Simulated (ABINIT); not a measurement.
# Al2BP (P3m1) in ABINIT: single point with LDA

Aim: the single point of Al2BP with LDA.

All numbers are computed with ABINIT 10.8.3 (patched build); they aren't measurements. Logs are shortened: lines on timing, memory, paths and dates and some standing lists are left out, and cuts for length are marked. The log counts tension as positive stress, the text compression.

## 1. The crystal as given

It takes space group P3m1 (No. 156, trigonal). Conventional cell: a = 3.431 Å, b = 3.431 Å, c = 6.675 Å, α = 90.00°, β = 90.00°, γ = 120.00°. Around Al (site symmetry 3m) lie 1 B at 2.08 Å and 3 P at 2.35 Å. Al (site symmetry 3m) is surrounded by 3 B at 2.21 Å and 1 P at 2.37 Å. Around B (site symmetry 3m) lie 4 Al at 2.08 to 2.21 Å. P (site symmetry 3m) has 4 Al at 2.35 to 2.37 Å as nearest neighbours.

The cell was built by a generator and needn't be a form met in nature.

## 2. Single point, LDA

Contents of run.abi:

```
pp_dirpath "./"
pseudos "Al.upf, B.upf, P.upf"

acell 3*1.0
rprim
     6.4836314363     0.0000000000     0.0000000000
    -3.2418251668     5.6149999259     0.0000000000
     0.0000000000     0.0000000000    12.6134494503
ntypat 3
znucl 13 5 15
natom 4
typat 1 1 2 3
xred
     0.3333300000     0.6666700000     0.9299400000
     0.6666700000     0.3333300000     0.4734900000
     0.3333300000     0.6666700000     0.6186100000
     0.6666700000     0.3333300000     0.1188900000

ecut 38.0

kptopt 1
ngkpt 7 7 3
nshiftk 1
shiftk 0.0 0.0 0.0

ixc 7

nband 11
occopt 3
tsmear 0.00183747

nstep 100
tolvrs 1.0e-10

iomode 3
prtwf 0
prteig 0
prtebands 0
enunit 2
prtvol 2
prtden 1
prtvha 1
prtvclmb 1
prtpot 1
prtelf 1
```

Potentials or basis: PseudoDojo NC SR LDA v0.4 stringent.

Started as:

```
abinit run.abi > log 2>&1
```

run.abo:

```text
.Version 10.8.3 of ABINIT
 Symmetries : space group Cm (#  8); Bravais mC (1-face-center monocl.)
================================================================================
 Values of the parameters that define the memory need of the present run
     intxc =       0    ionmov =       0      iscf =       7    lmnmax =       6
     lnmax =       6     mgfft =      72  mpssoang =       3    mqgrid =    3501
     natom =       4  nloc_mem =       1    nspden =       1   nspinor =       1
    nsppol =       1      nsym =       2    n1xccc =    2501    ntypat =       3
    occopt =       3   xclevel =       1
       mpw =        5165          nfft =       93312          nkpt =          44
================================================================================
================================================================================

--------------------------------------------------------------------------------
------------- Echo of variables that govern the present computation ------------
--------------------------------------------------------------------------------
 -outvars: echo values of preprocessed input variables --------
            acell      6.4836382989E+00  6.4836382989E+00  1.2613449450E+01 Bohr
              amu      2.69815390E+01  1.08110000E+01  3.09737620E+01
             ecut      3.80000000E+01 Hartree
           enunit           2
              ixc           7
         kptrlatt        7    0    0      0    7    0      0    0    3
          kptrlen      3.78403484E+01
            natom           4
            nband          11
            ngfft          36      36      72
             nkpt          44
            nstep         100
             nsym           2
           ntypat           3
           occopt           3
        prtebands           0
           prteig           0
           prtelf           1
           prtpot           1
         prtvclmb           1
           prtvha           1
           prtvol           2
            prtwf           0
            rprim      1.0000000000E+00 -6.1109381396E-07  0.0000000000E+00
                      -4.9999986964E-01  8.6602547905E-01  0.0000000000E+00
                       0.0000000000E+00  0.0000000000E+00  1.0000000000E+00
          spgroup           8
           tolvrs      1.00000000E-10
           tsmear      1.83747000E-03 Hartree
            typat      1  1  2  3
           xangst     -1.6856779882E-05  1.9808944731E+00  6.2071170108E+00
                       1.7155141187E+00  9.9043133157E-01  3.1604273753E+00
                      -1.6856779882E-05  1.9808944731E+00  4.1290670947E+00
                       1.7155141187E+00  9.9043133157E-01  7.9356102696E-01
            xcart     -3.1854697341E-05  3.7433480385E+00  1.1729751182E+01
                       3.2418518494E+00  1.8716439632E+00  5.9723421802E+00
                      -3.1854697341E-05  3.7433480385E+00  7.8028059645E+00
                       3.2418518494E+00  1.8716439632E+00  1.4996130051E+00
             xred      3.3333000000E-01  6.6667000000E-01  9.2994000000E-01
                       6.6667000000E-01  3.3333000000E-01  4.7349000000E-01
                       3.3333000000E-01  6.6667000000E-01  6.1861000000E-01
                       6.6667000000E-01  3.3333000000E-01  1.1889000000E-01
            znucl       13.00000    5.00000   15.00000

================================================================================

 chkinp: Checking input parameters for consistency.

================================================================================
== DATASET  1 ==================================================================

--- !DatasetInfo
iteration_state: {dtset: 1, }
dimensions: {natom: 4, nkpt: 44, mband: 11, nsppol: 1, nspinor: 1, nspden: 1, mpw: 5165, }
cutoff_energies: {ecut:  38.0, pawecutdg:  -1.0, }
electrons: {nelect:   1.40000000E+01, charge:   0.00000000E+00, occopt:   3.00000000E+00, tsmear:   1.83747000E-03, }
meta: {optdriver: 0, ionmov: 0, optcell: 0, iscf: 7, paral_kgb: 0, }
...

 Exchange-correlation functional for the present dataset will be:
  LDA: Perdew-Wang 92 LSD fit to Ceperley-Alder data - ixc=7
  J.P.Perdew and Y.Wang, PRB 45, 13244 (1992)

 Real(R)+Recip(G) space primitive vectors, cartesian coordinates (Bohr,Bohr^-1):
 R(1)=  6.4836383 -0.0000040  0.0000000  G(1)=  0.1542344  0.0890473  0.0000000
 R(2)= -3.2418183  5.6149960  0.0000000  G(2)=  0.0000001  0.1780946  0.0000000
 R(3)=  0.0000000  0.0000000 12.6134495  G(3)=  0.0000000  0.0000000  0.0792805
 Unit cell volume ucvol=  4.5920007E+02 bohr^3
 Angles (23,13,12)=  9.00000000E+01  9.00000000E+01  1.20000026E+02 degrees

 getcut: wavevector=  0.0000  0.0000  0.0000  ngfft=  36  36  72
         ecut(hartree)=     38.000   => boxcut(ratio)=   2.00091

--- Pseudopotential description ------------------------------------------------
- pspini: atom type   1  psp file is ./Al.upf
12 -1012 2 -1 1854                            pspcod,pspxc,lmax,lloc,mmax
     nproj     2     2     2

- pspini: atom type   2  psp file is ./B.upf
12 -1012 1 -1 1498                            pspcod,pspxc,lmax,lloc,mmax
     nproj     2     2     0

- pspini: atom type   3  psp file is ./P.upf
12 -1012 2 -1 1298                            pspcod,pspxc,lmax,lloc,mmax
     nproj     2     2     2

   1.59237500E+02                                ecore*ucvol(ha*bohr**3)
[... 229 lines left out ...]
    4       0.000026660686     -0.000026660686      0.015815757538

 cartesian coordinates (angstrom) at end:
    1     -0.00001685677988     1.98089447310270     6.20711701076645
    2      1.71551411865182     0.99043133157187     3.16042737534444
    3     -0.00001685677988     1.98089447310270     4.12906709468378
    4      1.71551411865182     0.99043133157187     0.79356102695875

 cartesian forces (hartree/bohr) at end:
    1      0.00000394250839    -0.00000227621028     0.00073493320536
    2     -0.00000254017923     0.00000146657445     0.00142863422747
    3      0.00000270971079    -0.00000156445363    -0.00090968768972
    4     -0.00000411203994     0.00000237408946    -0.00125387974310
 frms,max,avg= 6.4426511E-04 1.4286342E-03   4.678E-11 -2.701E-11 -6.962E-10 h/b

 cartesian forces (eV/Angstrom) at end:
    1      0.00020273193250    -0.00011704743874     0.03779178490211
    2     -0.00013062126795     0.00007541429054     0.07346332569357
    3      0.00013933893095    -0.00008044744004    -0.04677802179482
    4     -0.00021144959550     0.00012208058825    -0.06447708880086
 frms,max,avg= 3.3129444E-02 7.3463326E-02   2.405E-09 -1.389E-09 -3.580E-08 e/A
 length scales=  6.483638298893  6.483638298893 12.613449450300 bohr
              =  3.430993629184  3.430993629184  6.674749995448 angstroms
 Fermi (or HOMO) energy (hartree) =   0.16138   Average Vxc (hartree)=  -0.35256
 Eigenvalues (hartree) for nkpt=  44  k points:
 kpt#   1, nband= 11, wtk=  0.00680, kpt=  0.0000  0.0000  0.0000 (reduced coord)
  -0.26911   -0.14311   -0.06396    0.14974    0.20061    0.20061    0.24892    0.24893
   0.27021    0.37122    0.40131
      occupation numbers for kpt#   1
   2.00000    2.00000    2.00000    1.99644    0.00000    0.00000    0.00000    0.00000
   0.00000    0.00000    0.00000
 kpt#   2, nband= 11, wtk=  0.02721, kpt=  0.1429  0.0000  0.0000 (reduced coord)
  -0.25911   -0.13286   -0.05402    0.14019    0.15162    0.18347    0.20436    0.23778
   0.28117    0.35862    0.40626
      occupation numbers for kpt#   2
   2.00000    2.00000    2.00000    1.99998    1.99016    0.00001    0.00000    0.00000
   0.00000    0.00000    0.00000
 kpt#   3, nband= 11, wtk=  0.02721, kpt=  0.2857  0.0000  0.0000 (reduced coord)
  -0.23111   -0.10369   -0.02740    0.05070    0.12164    0.14584    0.15597    0.21589
   0.29836    0.31380    0.33694
      occupation numbers for kpt#   3
   2.00000    2.00000    2.00000    2.00000    2.00000    1.99957    1.89994    0.00000
[... 232 lines left out ...]
      occupation numbers for kpt#  42
   2.00000    2.00000    2.00000    2.00000    2.00000    1.99997    1.85620    0.00000
   0.00000    0.00000    0.00000
 kpt#  43, nband= 11, wtk=  0.01361, kpt=  0.2857 -0.2857  0.3333 (reduced coord)
  -0.22893   -0.12079    0.01119    0.05176    0.10112    0.12750    0.15923    0.20817
   0.28743    0.32114    0.35290
      occupation numbers for kpt#  43
   2.00000    2.00000    2.00000    2.00000    2.00000    2.00000    1.52446    0.00000
   0.00000    0.00000    0.00000
 kpt#  44, nband= 11, wtk=  0.01361, kpt=  0.1429 -0.1429  0.3333 (reduced coord)
  -0.25659   -0.15193   -0.00658    0.08494    0.14537    0.18600    0.20024    0.23236
   0.33108    0.36393    0.40185
      occupation numbers for kpt#  44
   2.00000    2.00000    2.00000    2.00000    1.99967    0.00000    0.00000    0.00000
   0.00000    0.00000    0.00000
 Fermi (or HOMO) energy (eV) =   4.39124   Average Vxc (eV)=  -9.59359
 Eigenvalues (   eV  ) for nkpt=  44  k points:
 kpt#   1, nband= 11, wtk=  0.00680, kpt=  0.0000  0.0000  0.0000 (reduced coord)
  -7.32272   -3.89412   -1.74036    4.07471    5.45880    5.45893    6.77351    6.77363
   7.35275   10.10132   10.92027
 kpt#   2, nband= 11, wtk=  0.02721, kpt=  0.1429  0.0000  0.0000 (reduced coord)
  -7.05085   -3.61524   -1.47009    3.81485    4.12574    4.99238    5.56086    6.47045
   7.65111    9.75850   11.05500
 kpt#   3, nband= 11, wtk=  0.02721, kpt=  0.2857  0.0000  0.0000 (reduced coord)
  -6.28879   -2.82150   -0.74559    1.37949    3.31003    3.96847    4.24405    5.87454
   8.11887    8.53891    9.16862
 kpt#   4, nband= 11, wtk=  0.02721, kpt=  0.4286  0.0000  0.0000 (reduced coord)
  -5.35027   -1.92989   -0.59129    0.63275    1.31428    3.11645    3.79061    5.47774
   7.57980    8.04055    9.69089
 kpt#   5, nband= 11, wtk=  0.01361, kpt=  0.1429  0.1429  0.0000 (reduced coord)
  -6.53106   -3.07589   -0.96285    2.26580    3.59680    4.11422    4.40264    5.53614
   8.19160    9.35840    9.73077
 kpt#   6, nband= 11, wtk=  0.02721, kpt=  0.2857  0.1429  0.0000 (reduced coord)
  -5.63664   -2.14144   -0.31981    0.75259    2.16068    2.86902    3.63529    4.61266
[... 100 lines left out ...]
 kpt#  40, nband= 11, wtk=  0.02721, kpt=  0.2857 -0.4286  0.3333 (reduced coord)
  -5.59000   -2.49875    0.00132    1.04423    2.28578    2.84457    3.47268    4.37283
   7.56557    8.42340   10.05763
 kpt#  41, nband= 11, wtk=  0.01361, kpt=  0.4286 -0.4286  0.3333 (reduced coord)
  -5.31339   -2.08585   -0.72560    0.43529    2.05969    3.45421    3.88658    5.24492
   6.72738    7.90196    8.57275
 kpt#  42, nband= 11, wtk=  0.02721, kpt=  0.1429 -0.2857  0.3333 (reduced coord)
  -6.46821   -3.56393    0.21941    2.09827    2.90367    3.83807    4.26335    5.27705
   8.52535    9.52874   10.65410
 kpt#  43, nband= 11, wtk=  0.01361, kpt=  0.2857 -0.2857  0.3333 (reduced coord)
  -6.22962   -3.28681    0.30463    1.40858    2.75173    3.46956    4.33299    5.66472
   7.82148    8.73863    9.60277
 kpt#  44, nband= 11, wtk=  0.01361, kpt=  0.1429 -0.1429  0.3333 (reduced coord)
  -6.98211   -4.13414   -0.17907    2.31137    3.95567    5.06120    5.44872    6.32293
   9.00903    9.90308   10.93478
 Total charge density [el/Bohr^3]
)     Maximum=    1.3162E-01  at reduced coord.    0.3333    0.6667    0.6806
)Next maximum=    1.3034E-01  at reduced coord.    0.3333    0.6667    0.6944
)     Minimum=    1.4396E-03  at reduced coord.    0.3333    0.6667    0.9306
)Next minimum=    1.4715E-03  at reduced coord.    0.6667    0.3333    0.4722
   Integrated=    1.4000E+01

--- !EnergyTerms
iteration_state     : {dtset: 1, }
comment             : Components of total free energy in Hartree
kinetic             :  6.07237641198075E+00
hartree             :  1.26417252588912E+00
xc                  : -5.41447259424453E+00
Ewald energy        : -1.41540587826412E+01
psp_core            :  3.46771505846208E-01
local_psp           : -4.76191811965373E+00
non_local_psp       :  2.05227445099779E+00
internal            : -1.45948546018256E+01
'-kT*entropy'       : -8.04077248600749E-04
total_energy        : -1.45956586790742E+01
total_energy_eV     : -3.97168105830792E+02
band_energy         :  1.40064638247300E-01
...

 Cartesian components of stress tensor (hartree/bohr^3)
  sigma(1 1)=  4.32054635E-05  sigma(3 2)= -5.69390717E-09
  sigma(2 2)=  4.31590658E-05  sigma(3 1)=  9.86212784E-09
  sigma(3 3)=  8.28371431E-05  sigma(2 1)= -4.01816052E-08

-Cartesian components of stress tensor (GPa)         [Pressure= -1.6594E+00 GPa]
- sigma(1 1)=  1.27114862E+00  sigma(3 2)= -1.67520533E-04
- sigma(2 2)=  1.26978356E+00  sigma(3 1)=  2.90153819E-04
- sigma(3 3)=  2.43715289E+00  sigma(2 1)= -1.18218364E-03

== END DATASET(S) ==============================================================
================================================================================

 -outvars: echo values of variables after computation  --------
            acell      6.4836382989E+00  6.4836382989E+00  1.2613449450E+01 Bohr
           etotal     -1.4595658679E+01
            fcart      3.9425083882E-06 -2.2762102810E-06  7.3493320536E-04
                      -2.5401792319E-06  1.4665744531E-06  1.4286342275E-03
                       2.7097107855E-06 -1.5644536273E-06 -9.0968768972E-04
                      -4.1120399419E-06  2.3740894552E-06 -1.2538797431E-03
            rprim      1.0000000000E+00 -6.1109381396E-07  0.0000000000E+00
                      -4.9999986964E-01  8.6602547905E-01  0.0000000000E+00
                       0.0000000000E+00  0.0000000000E+00  1.0000000000E+00
           strten      4.3205463462E-05  4.3159065822E-05  8.2837143082E-05
                      -5.6939071724E-09  9.8621278428E-09 -4.0181605213E-08
           xangst     -1.6856779882E-05  1.9808944731E+00  6.2071170108E+00
                       1.7155141187E+00  9.9043133157E-01  3.1604273753E+00
                      -1.6856779882E-05  1.9808944731E+00  4.1290670947E+00
                       1.7155141187E+00  9.9043133157E-01  7.9356102696E-01
             xred      3.3333000000E-01  6.6667000000E-01  9.2994000000E-01
                       6.6667000000E-01  3.3333000000E-01  4.7349000000E-01
                       3.3333000000E-01  6.6667000000E-01  6.1861000000E-01
                       6.6667000000E-01  3.3333000000E-01  1.1889000000E-01
 Calculation completed.
```

Run time: 88 s. Hardware: 1 thread of Arm Neoverse V1, shared host; peak memory 0.11 GiB.

What came out:

| Property | Result |
| --- | --- |
| Free energy | -397.1681 eV |
| Pressure | -1.7 GPa |
| Largest force | 0.073 eV/Å |
| Band gap on the k mesh | none (metal or under the smearing width) |
| Valence electrons inside the program's atomic spheres | Al 0.98, 0.91; B 2.28; P 2.85 |

Forces on the atoms (eV/Å):
```
Al   0.000  0.000  0.038
Al   0.000  0.000  0.073
B    0.000  0.000 -0.047
P    0.000  0.000 -0.064
```
